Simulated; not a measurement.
Theory: DFT PBE, scalar-relativistic, plane waves, PAW. All cells share a 420 eV cutoff and Γ-centred k meshes spaced at most about 0.3 Å⁻¹ (about 0.25 or finer for metals, 2π included). No spin polarisation.

Temperature and zero-point effects are left out.

Problem. Order these relaxed structures of Al2SiF2 by energy, lowest first, with the energy over the lowest of them.
1.

```
Al Si F
1.0
     3.88035    0.00000    0.00000
     0.00000    5.70499    0.00000
     0.00000    0.00000    5.73195
Al Si F
2 1 2
Direct
  0.50000 0.50000 0.25063
  0.50000 0.50000 0.74937
  0.00000 0.50000 0.50000
  0.50000 0.70587 0.00000
  0.50000 0.29413 0.00000
```

2.

```
Al Si F
1.0
     2.26133   -7.91273    0.00000
     2.26133    7.91273    0.00000
    -1.66997    0.00000    2.21736
Al Si F
2 1 2
Direct
  0.40943 0.59057 0.00000
  0.59057 0.40943 0.00000
  0.00000 0.00000 0.00000
  0.32814 0.67186 0.50000
  0.67186 0.32814 0.50000
```

3.

```
Al Si F
1.0
     2.96120    0.00000    0.00000
    -1.48060    2.56448    0.00000
     0.00000    0.00000    9.64978
Al Si F
2 1 2
Direct
  0.66667 0.33333 0.79581
  0.33333 0.66667 0.20419
  0.00000 0.00000 0.00000
  0.33333 0.66667 0.66884
  0.66667 0.33333 0.33116
```

Solution. 2 (0 meV/atom), 1 (80 meV/atom), 3 (201 meV/atom). Forms: cell 2 C2/m; cell 1 Pmmm; cell 3 P-3m1. All come from invented guesses.

No dispersion correction is applied, so the spacing and binding between layers, chains or molecules are poorly described (C2/m, Pmmm, P-3m1), and this can change margins and order among such cells. Cells relaxed within their symmetry can be saddle points. Some types were kept out of the candidates beforehand, so the set may lack a known form.
